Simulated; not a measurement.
# LaSi2 (110): surface energy and levels

The task, for LaSi2: compute energy, relaxation and work function or band edges of the (110) face.

Program: an electronic-structure code. Level of theory: DFT PBE, scalar-relativistic, plane waves, PAW. These are calculated values, not measurements.

2 further runs of the same task are left out: 1 for a known fault of the program, 1 set aside as unsound or not needed. Runs told in other sessions of the task aren't counted.

## 1. The system as given

Symmetry: I4_1/amd, No. 141, tetragonal system. Conventional cell: a = 4.331 Å, b = 4.331 Å, c = 13.911 Å, α = 90.00°, β = 90.00°, γ = 90.00°. La (site symmetry -4m2) is surrounded by 12 Si at 3.16 to 3.28 Å. Si (site symmetry 2mm) is surrounded by 3 Si at 2.36 to 2.44 Å and 6 La at 3.16 to 3.28 Å.

Coordinates:

```
CELL_PARAMETERS angstrom
-2.16561 2.16561 6.95535
2.16561 -2.16561 6.95535
2.16561 2.16561 -6.95535
ATOMIC_POSITIONS crystal
La 0.00000 0.00000 0.00000
La 0.75000 0.25000 0.50000
Si 0.41520 0.41520 0.00000
Si 0.16520 0.66520 0.50000
Si 0.33480 0.83480 0.50000
Si 0.58480 0.58480 0.00000
```

This cell was relaxed beforehand with the same method: volume 21.75 Å³/atom, gap on the mesh none (metal).

## 2. The bulk in the cell of the plane

input.yaml reads:

```yaml
crystal:
  lattice:
    - [6.125277147, 0.0, 0.0]
    - [-3.0626385735, 6.9553537363, 0.0]
    - [3.0626385735, 0.0, 3.0626385735]
  atoms:
    - { symbol: La, position: [0.0, 0.0, 0.0] }
    - { symbol: La, position: [0.25, 0.5, 0.5] }
    - { symbol: Si, position: [0.5848037551, 0.1696075103, 0.0] }
    - { symbol: Si, position: [0.8348037551, 0.6696075103, 0.5] }
    - { symbol: Si, position: [0.6651962449, 0.3303924897, 0.5] }
    - { symbol: Si, position: [0.4151962449, 0.8303924897, 0.0] }
basis:
  ecutwfc: 420
kpoints:
  mp_grid: { grid: [6, 5, 11] }
hamiltonian:
  xc: pbe
scf:
  occupations: { method: gaussian, width: 0.1 }
output:
  forces: true
  stress: true
  eigenvalues: true
```

Command:

```bash
dft run input.yaml --threads 4 --pin off --max-ram 10240MiB --backend cpu --events-out ev --progress --plain --runs-dir out
```

Output, shortened:

```text
Warning: crystal.symmetry: narrowed to the stabiliser of the k-point mesh — unitary ops 16 → 2; excluded 14 operations that carry a point of the 6×5×11 mesh (shift [0, 0, 0]) off the mesh (the run samples exactly the mesh kpoints.mp_grid names, as under crystal.symmetry.detect: false, and [...]
Warning: RAYON_NUM_THREADS=4 ignored (pool sized by the plan → 4); use --threads N
[...]
Pseudopotentials: kind: paw
Pseudopotential: La, paw, valence charge 11, recommended cutoff 420 eV (normal), La.paw
Pseudopotential: Si, paw, valence charge 4, recommended cutoff 420 eV (normal), Si.paw
Functional definition: PBE
[...]
Crystal: 6 atoms, lattice volume = 130.479 Å³
Basis set: ecut = 420 eV, 2535 PW (Γ), exchange–correlation on 90×108×60 points (8 copies of the dense FFT grid, shifted against one another)
Bands: 25, of which v1, the nominal top of the filled ones, is band 19 counted from 1 (18 counted from 0)
Symmetry: 2 space group operations
k-points: 166 of 330
[...]
SCF iter   1: F=—  HF=-15047.422607 eV  |F-HF|=—  |Δ(HF+E_count)|=         —  Δρ=1.71e-3  dr2=2.73e-3  ethr=1.77e-3  ⟨swp⟩=6.6  Hψ=22438  notcnv=0
[...]
SCF iter   6: F=-15047.421683 eV  HF=-15047.421683 eV  |F-HF|=1.50e-9  |Δ(HF+E_count)|=   7.47e-8  Δρ=2.37e-6  dr2=7.21e-9  ethr=2.63e-10  ⟨swp⟩=11.2  Hψ=19911  notcnv=0
[...]
SCF converged after 6 iterations
Free energy (F): -15047.421683 eV
[...]
E sigma→0 (E₀):  -15047.412947 eV
Entropy (-TS):   -0.017472 eV (-2.912 meV/atom)
Fermi energy:    10.896397 eV
[...]
--- Forces (eV/Å), atoms counted from 1 ---
  atom   1  La     0.00605817    -0.01989846    -0.00900721
  atom   2  La    -0.00605817     0.01989846     0.00900721
  atom   3  Si    -0.00083518    -0.01942251    -0.00682067
  atom   4  Si    -0.00221698     0.00760133     0.00810497
  atom   5  Si     0.00083518     0.01942251     0.00682067
  atom   6  Si     0.00221698    -0.00760133    -0.00810497
[...]
--- Stress (GPa, compression-positive) ---
       -0.091071      -0.006561      -0.058858
       -0.006561       0.395197       0.010576
       -0.058858       0.010576      -0.001006
  P = ⅓ Tr σ = 0.1010 GPa (1.010 kbar)
--- Band table (eV; the first three rows and the last of 166) ---
  k-point 0: bands = ["-21.6694", "-21.6175", "-5.8707", "-5.3841", "-5.3829", "-5.3634", "-5.3620", "-5.2130", "-0.3928", "2.2491", "2.7218", "7.3156", "7.3251", "8.1080", "8.2476", "8.5731", "8.5804", "9.8832", "10.1538", "10.9267", "11.5658", "12.0372", "12.0376", "12.1716", "12.1728"]
[...]
```

Run time: 7.1 s. Hardware: 4 threads of Arm Neoverse V2, shared host; peak memory 0.75 GiB.

Bulk reference and slab share their plane, in-plane mesh and smearing. Its energy with the smearing taken to zero: -2507.9022 eV/atom.

## 3. Cutting the (110) slab

Miller indices refer to the conventional cell of the relaxed bulk, I4_1/amd (No. 141): a = 4.331 Å, b = 4.331 Å, c = 13.911 Å, α = 90.00°, β = 90.00°, γ = 90.00°.

The slab is a (110) slab, 9.2 Å thick as cut, with 15 Å of vacuum; its outer planes are LaSi2 (top) and LaSi2 (bottom).

The slab as cut. Layers, bottom to top:

```
plane  atoms per cell  height over the lowest (Å)
    1           LaSi2                        0.00
    2           LaSi2                        1.53
    3           LaSi2                        3.06
    4           LaSi2                        4.59
    5           LaSi2                        6.13
    6           LaSi2                        7.66
    7           LaSi2                        9.19
```

## 4. The slab as cut, atoms at the bulk's places

The cell repeats along c, and a dipole correction in the vacuum removes the field between the copies.

input.yaml reads:

```yaml
crystal:
  lattice:
    - [6.125277147, 0.0, 0.0]
    - [-3.0626385735, 6.9553537363, 0.0]
    - [0.0, 0.0, 24.1879157206]
  atoms:
    - { symbol: La, position: [0.5, 0.0, 0.31007219] }
    - { symbol: Si, position: [0.0848037551, 0.1696075103, 0.31007219] }
    - { symbol: Si, position: [0.9151962449, 0.8303924897, 0.31007219] }
    - { symbol: La, position: [0.0, 0.5, 0.37338146] }
    - { symbol: Si, position: [0.5848037551, 0.6696075103, 0.37338146] }
    - { symbol: Si, position: [0.4151962449, 0.3303924897, 0.37338146] }
    - { symbol: La, position: [0.0, 0.0, 0.43669073] }
    - { symbol: Si, position: [0.5848037551, 0.1696075103, 0.43669073] }
    - { symbol: Si, position: [0.4151962449, 0.8303924897, 0.43669073] }
    - { symbol: La, position: [0.5, 0.5, 0.5] }
    - { symbol: Si, position: [0.0848037551, 0.6696075103, 0.5] }
    - { symbol: Si, position: [0.9151962449, 0.3303924897, 0.5] }
    - { symbol: La, position: [0.5, 0.0, 0.56330927] }
    - { symbol: Si, position: [0.0848037551, 0.1696075103, 0.56330927] }
    - { symbol: Si, position: [0.9151962449, 0.8303924897, 0.56330927] }
    - { symbol: La, position: [0.0, 0.5, 0.62661854] }
    - { symbol: Si, position: [0.5848037551, 0.6696075103, 0.62661854] }
    - { symbol: Si, position: [0.4151962449, 0.3303924897, 0.62661854] }
    - { symbol: La, position: [0.0, 0.0, 0.68992781] }
    - { symbol: Si, position: [0.5848037551, 0.1696075103, 0.68992781] }
    - { symbol: Si, position: [0.4151962449, 0.8303924897, 0.68992781] }
basis:
  ecutwfc: 420
kpoints:
  mp_grid: { grid: [6, 5, 1] }
hamiltonian:
  xc: pbe
scf:
  occupations: { method: gaussian, width: 0.1 }
output:
  forces: true
  eigenvalues: true
efield:
  axis: 3
  dipole_correction: true
  ramp_width: 0.04
```

Command:

```bash
dft run input.yaml --threads 4 --pin off --max-ram 10240MiB --backend cpu --events-out ev --progress --plain --runs-dir out
```

Output:

```text
Warning: RAYON_NUM_THREADS=4 ignored (pool sized by the plan → 4); use --threads N
Engine: dft, aarch64-unknown-linux-gnu
[... 4 set-up lines as earlier in the session ...]
  parameter kappa = 0.804
  parameter beta = 0.06672455060314922
  exchange = pbe_x(kappa = kappa, mu = beta*pi^2/3)
  correlation = pbe_c(beta = beta)
Crystal: 21 atoms, lattice volume = 1030.489 Å³
Basis set: ecut = 420 eV, 20189 PW (Γ), exchange–correlation on 90×108×324 points (8 copies of the dense FFT grid, shifted against one another)
Bands: 88, of which v1, the nominal top of the filled ones, is band 67 counted from 1 (66 counted from 0)
[... 1 set-up line as earlier in the session ...]
k-points: 16 of 30
Non-local potential: La, projectors of the file, l = 0: 3, l = 1: 2, l = 2: 2, l = 3: 3
Non-local potential: Si, projectors of the file, l = 0: 2, l = 1: 2, l = 2: 2
PAW form: soft (Blöchl's): semilocal exchange-correlation on the pseudo side does not see the compensation charge
PAW one-centre angular grid: La, 590 points (default); XC on 64 Gauss nodes
PAW one-centre angular grid: Si, 110 points (default); XC on 64 Gauss nodes
Initial density: superposition of atomic densities (neutral atoms: chi_scale 0, normalization atom), corrected by the library's trained network
Initial wavefunctions: pseudopotential atomic-orbital guess
Functional: x = pbe(κ = 0.804, μ = 0.2195149727645171), c = pbe(β = 0.06672455060314922)
SCF iter   1: F=—  HF=-52661.507364 eV  |F-HF|=—  |Δ(HF+E_count)|=         —  Δρ=2.27e-3  dr2=3.45e-1  ethr=1.77e-3  p=0.000 e·Å  D=4.19e-12 V/Å  ΔV_dip=-0.00 eV  dr2_dipole=3.31e-4  V_vac-E_F(+/−)=3.32/3.32 eV  ⟨swp⟩=8.6  Hψ=8200  notcnv=0
efield: sawtooth ramp at fractional position 0.9800 (placed from the atoms, in the widest stretch of the axis that holds none; the zero of the levels goes with the place), width 0.0400; the density the first Hamiltonian is built on has a dipole p = 0.000 e·Å; the dipole correction subtracts the counter field D = 4.19e-12 V/Å, which shifts the + side's vacuum level by -0.00 eV against the − side's; the planar-averaged density in the ramp window peaks in size at 4.3e-5 e/Å³
preconditioner: auto → LDOS  [metal: Δε(μ)=0.016 eV  Ē_g=9.650 eV  σ=0.100 eV  W_gap=0.09  n_scr=130 (ndim 8)  ℏωp=12.6 eV  f_vac=0.469  D(μ)=10.84/eV (n_scr^D=56)  β→1.0]
SCF iter   2: F=—  HF=-52661.496368 eV  |F-HF|=—  |Δ(HF+E_count)|=   1.10e-2  Δρ=8.83e-4  dr2=3.29e-2  ethr=2.59e-4  p=-0.000 e·Å  D=-4.06e-5 V/Å  ΔV_dip=0.00 eV  dr2_dipole=6.44e-5  V_vac-E_F(+/−)=3.40/3.40 eV  ⟨swp⟩=2.9  Hψ=2147  notcnv=0  defer=215
SCF iter   3: F=—  HF=-52661.493714 eV  |F-HF|=—  |Δ(HF+E_count)|=   2.65e-3  Δρ=2.32e-4  dr2=1.99e-3  ethr=2.47e-5  p=-0.001 e·Å  D=-1.14e-4 V/Å  ΔV_dip=0.00 eV  dr2_dipole=4.97e-6  V_vac-E_F(+/−)=3.37/3.37 eV  ⟨swp⟩=2.4  Hψ=2231  notcnv=0  defer=215
SCF iter   4: F=—  HF=-52661.493696 eV  |F-HF|=—  |Δ(HF+E_count)|=   1.76e-5  Δρ=6.67e-5  dr2=8.94e-5  ethr=1.50e-6  p=-0.001 e·Å  D=-1.23e-4 V/Å  ΔV_dip=0.00 eV  dr2_dipole=2.91e-7  V_vac-E_F(+/−)=3.38/3.37 eV  ⟨swp⟩=2.0  Hψ=2164  notcnv=0  defer=215
SCF iter   5: F=—  HF=-52661.493871 eV  |F-HF|=—  |Δ(HF+E_count)|=   1.75e-4  Δρ=2.16e-5  dr2=1.84e-5  ethr=6.73e-8  p=-0.001 e·Å  D=-1.10e-4 V/Å  ΔV_dip=0.00 eV  dr2_dipole=3.06e-8  V_vac-E_F(+/−)=3.37/3.37 eV  ⟨swp⟩=2.4  Hψ=2442  notcnv=0  defer=119
SCF iter   6: F=—  HF=-52661.493872 eV  |F-HF|=—  |Δ(HF+E_count)|=   3.26e-7  Δρ=6.20e-6  dr2=9.09e-7  ethr=1.39e-8  p=-0.001 e·Å  D=-1.13e-4 V/Å  ΔV_dip=0.00 eV  dr2_dipole=1.83e-8  V_vac-E_F(+/−)=3.38/3.37 eV  ⟨swp⟩=2.0  Hψ=2157  notcnv=0  defer=119
SCF iter   7: F=-52661.493872 eV  HF=-52661.493872 eV  |F-HF|=2.29e-8  |Δ(HF+E_count)|=   4.27e-7  Δρ=1.72e-6  dr2=7.53e-8  ethr=7.52e-11  p=-0.001 e·Å  D=-1.11e-4 V/Å  ΔV_dip=0.00 eV  dr2_dipole=4.96e-11  V_vac-E_F(+/−)=3.38/3.37 eV  ⟨swp⟩=27.0  Hψ=10681  notcnv=0
SCF 1 converged in 7 iterations: F = -52661.493872 eV  dr2 = 7.53e-8
SCF converged after 7 iterations
Free energy (F): -52661.493872 eV
Harris-Foulkes:  -52661.493872 eV  (|F-HF|=2.29e-8)
Internal energy: -52661.439268 eV  (E = F + TS)
E sigma→0 (E₀):  -52661.466570 eV
Entropy (-TS):   -0.054604 eV (-2.600 meV/atom)
Fermi energy:    2.954323 eV
Dipole field:    D = -0.000107 V/Å  (p = -0.000609 e·Å, saw-weighted, corrected)
Work function:   Φ+ = 3.3753 eV   Φ− = 3.3727 eV
Levels:          The Fermi level and band energies are counted from a zero that moves with the ramp; work functions are not
--- Per-component energies (eV) ---
  E_band       = -1085.545635
  E_kinetic    = 1898.888237
  E_local      = -49365.398351  (includes V_loc(G=0)·N_el)
  E_nonlocal   = 1029.027097
  E_hartree    = 23757.830865
  E_xc         = -1746.216431
  E_vxc        = -1685.038855  (∫ρ·V_xc dr)
  E_paw        = -45092.597982  (= ΣΔE_a)
  E_vpaw       = -478.696597  (= ΣTr[D̂ρ^β])
  E_aug_tail   = 0.000086  (compensation charges beyond the density's cutoff)
  E_efield     = 0.000000  (sawtooth field / dipole correction)
  E_vefield    = 0.000000  (∫n·V_field dr)
  E_ewald      = 16857.027211
  E_smearing   = -0.054604  (= −TS)
  E_closure    = -0.000000  (closes the sum)
  Σ components = -52661.493872   (vs F -52661.493872, Δ=0.00e0)
--- Forces (eV/Å), atoms counted from 1 ---
  atom   1  La     0.00000000     0.00000000     0.81393789
  atom   2  Si    -0.16993473    -0.32535401    -0.02106503
  atom   3  Si     0.16993473     0.32535401    -0.02106503
  atom   4  La     0.00000000     0.00000000     0.32516963
  atom   5  Si    -0.14914989     0.15635015    -0.36298755
  atom   6  Si     0.14914989    -0.15635015    -0.36298755
  atom   7  La     0.00000000     0.00000000     0.16000753
  atom   8  Si    -0.07207288    -0.07303090    -0.24664171
  atom   9  Si     0.07207288     0.07303090    -0.24664171
  atom  10  La     0.00000000     0.00000000     0.01470585
  atom  11  Si     0.00778104    -0.09779082     0.01792080
  atom  12  Si    -0.00778104     0.09779082     0.01792080
  atom  13  La     0.00000000     0.00000000    -0.16448428
  atom  14  Si     0.07876937    -0.06799592     0.23953972
  atom  15  Si    -0.07876937     0.06799592     0.23953972
  atom  16  La     0.00000000     0.00000000    -0.33656699
  atom  17  Si     0.14885446     0.14941775     0.35793296
  atom  18  Si    -0.14885446    -0.14941775     0.35793296
  atom  19  La     0.00000000     0.00000000    -0.81466939
  atom  20  Si     0.16531109    -0.31726058     0.01625072
  atom  21  Si    -0.16531109     0.31726058     0.01625072
  max |Σ_I F_I| component: 4.49e-8 eV/Å
--- Band table (eV; the first three rows and the last of 16) ---
  k-point 0: bands = ["-30.2567", "-30.2538", "-29.7554", "-29.7498", "-29.5648", "-29.5057", "-29.4961", "-14.1155", "-14.1121", "-14.0336", "-14.0283", "-13.9230", "-13.9185", "-13.7104", "-13.6720", "-13.6232", "-13.6002", "-13.5785", "-13.5365", "-13.5328", "-13.4252", "-13.4106", "-13.4007", "-13.3346", "-13.3163", "-13.2929", "-13.1944", "-13.1318", "-8.0068", "-7.3191", "-6.7556", "-6.2420", "-5.6351", "-5.5553", "-5.3307", "-4.9790", "-4.9216", "-4.6887", "-3.7551", "-2.6841", "-1.6343", "-1.4107", "-1.2902", "-0.7671", "-0.6904", "-0.3784", "-0.3166", "-0.2242", "0.1178", "0.2862", "0.3407", "0.6016", "0.6957", "0.8785", "1.1088", "1.1597", "1.2671", "1.3688", "1.4919", "1.5588", "1.9720", "2.0788", "2.1006", "2.6306", "2.8868", "2.9602", "3.1263", "3.1450", "3.2972", "3.3024", "3.4195", "3.4856", "3.5612", "3.6948", "4.1271", "4.1321", "4.1602", "4.2315", "4.2714", "4.3217", "4.3370", "4.3462", "4.3571", "4.3833", "4.3879", "4.4008", "4.4063", "4.4265"]
  k-point 1: bands = ["-30.2566", "-30.2537", "-29.7552", "-29.7497", "-29.5630", "-29.5077", "-29.4964", "-14.1221", "-14.1187", "-14.0161", "-14.0125", "-13.9207", "-13.9165", "-13.6878", "-13.6700", "-13.6251", "-13.5972", "-13.5921", "-13.5349", "-13.5206", "-13.4358", "-13.4327", "-13.4071", "-13.3267", "-13.3015", "-13.2664", "-13.2175", "-13.1821", "-7.8725", "-7.2247", "-6.7087", "-6.2879", "-6.2454", "-5.7407", "-5.6517", "-4.6231", "-4.4606", "-4.1835", "-3.7164", "-2.8820", "-1.9045", "-1.3192", "-1.2014", "-0.8611", "-0.7225", "-0.5785", "-0.2397", "-0.2275", "-0.0880", "0.2187", "0.3902", "0.6931", "0.7275", "0.7937", "1.0589", "1.1330", "1.1452", "1.3843", "1.4246", "1.4898", "1.8366", "1.9562", "1.9779", "2.5329", "2.7482", "2.8450", "3.0222", "3.3834", "3.3953", "3.4953", "3.5803", "3.6345", "3.8567", "4.0705", "4.0719", "4.1508", "4.1529", "4.2082", "4.2299", "4.3429", "4.3610", "4.3638", "4.3788", "4.3901", "4.4090", "4.4200", "4.4356", "4.4387"]
  k-point 2: bands = ["-30.2565", "-30.2536", "-29.7550", "-29.7495", "-29.5598", "-29.5113", "-29.4969", "-14.1295", "-14.1258", "-13.9942", "-13.9913", "-13.9160", "-13.9122", "-13.6622", "-13.6501", "-13.6285", "-13.6134", "-13.5446", "-13.5399", "-13.5297", "-13.4539", "-13.4361", "-13.4123", "-13.3394", "-13.2920", "-13.2677", "-13.2483", "-13.2381", "-7.4956", "-6.9554", "-6.9325", "-6.6052", "-6.5667", "-5.9903", "-5.9181", "-4.1497", "-4.1319", "-3.4820", "-3.3911", "-3.0346", "-2.4784", "-1.9459", "-1.0876", "-0.9870", "-0.7862", "-0.6748", "-0.3926", "0.0449", "0.1580", "0.2307", "0.4861", "0.6082", "0.6697", "0.7596", "0.9646", "0.9933", "1.0573", "1.3307", "1.3642", "1.4160", "1.6251", "1.6310", "2.0203", "2.2034", "2.5181", "2.6157", "2.9434", "3.4280", "3.6372", "3.6849", "3.8597", "3.9662", "4.0839", "4.1845", "4.2233", "4.2842", "4.2868", "4.3174", "4.3407", "4.3555", "4.3584", "4.3649", "4.3991", "4.4135", "4.4239", "4.4639", "4.4818", "4.5244"]
  k-point 15: bands = ["-30.2565", "-30.2534", "-29.7543", "-29.7496", "-29.5622", "-29.5045", "-29.5006", "-14.1379", "-14.1257", "-14.0240", "-13.9870", "-13.9659", "-13.9500", "-13.7364", "-13.7269", "-13.6412", "-13.6046", "-13.5973", "-13.5670", "-13.5120", "-13.4464", "-13.4167", "-13.3728", "-13.3619", "-13.2668", "-13.2526", "-13.2404", "-13.1822", "-7.1502", "-6.9842", "-6.7259", "-6.2389", "-5.9031", "-5.7520", "-5.2525", "-4.8971", "-4.7943", "-4.2688", "-2.9815", "-2.6311", "-2.4631", "-2.2467", "-1.3120", "-1.0233", "-0.8902", "-0.6936", "-0.4107", "-0.2058", "-0.1648", "-0.0916", "0.0641", "0.3323", "0.8158", "0.9198", "1.0001", "1.0459", "1.1721", "1.3985", "1.5474", "1.5899", "1.8026", "1.9129", "1.9915", "2.2211", "2.4124", "2.7377", "2.7608", "3.0955", "3.1225", "3.4809", "3.5858", "3.7274", "3.7688", "3.9742", "4.0199", "4.1360", "4.2119", "4.2274", "4.2822", "4.3068", "4.3327", "4.3484", "4.3683", "4.3833", "4.4109", "4.4232", "4.4754", "4.5122"]
```

Wall time 42 s (4 threads of Arm Neoverse V2, shared host); peak memory 2.7 GiB.

Read from this run: work function 3.38 eV.

Plane-averaged electrostatic potential energy of an electron across the slab, counted from the Fermi level:

z (Å), V (eV) and a bar:
```
     1.79       3.37 ##############################
     2.09       3.37 ##############################
     2.69       3.37 ##############################
     2.99       3.37 ##############################
     3.58       3.37 ##############################
     3.88       3.37 ##############################
     4.18       3.36 ##############################
     4.78       3.33 ##############################
     5.08       3.28 ##############################
     5.67       3.01 #############################
     5.97       2.64 ############################
     6.27       1.88 ##########################
     6.87      -2.81 ##############
     7.17      -6.11 #####
     7.76      -7.53 ##
     8.06      -6.12 #####
     8.66      -7.21 ##
     8.96      -8.15 
     9.26      -7.86 #
     9.85      -5.67 ######
    10.15      -7.13 ###
    10.75      -8.05 
    11.05      -6.68 ####
    11.35      -5.61 #######
    11.94      -8.15 
    12.24      -8.15 
    12.84      -5.61 #######
    13.14      -6.68 ####
    13.44      -8.04 
    14.03      -7.12 ###
    14.33      -5.67 ######
    14.93      -7.86 #
    15.23      -8.15 
    15.53      -7.21 ##
    16.13      -6.12 #####
    16.42      -7.53 ##
    17.02      -6.11 #####
    17.32      -2.81 ##############
    17.92       1.89 ##########################
    18.22       2.65 ############################
    18.51       3.01 #############################
    19.11       3.28 ##############################
    19.41       3.33 ##############################
    20.01       3.36 ##############################
    20.31       3.37 ##############################
    20.60       3.37 ##############################
    21.20       3.37 ##############################
    21.50       3.37 ##############################
    22.10       3.38 ##############################
    22.40       3.38 ##############################
```

(Continued in part 2 of 2.)
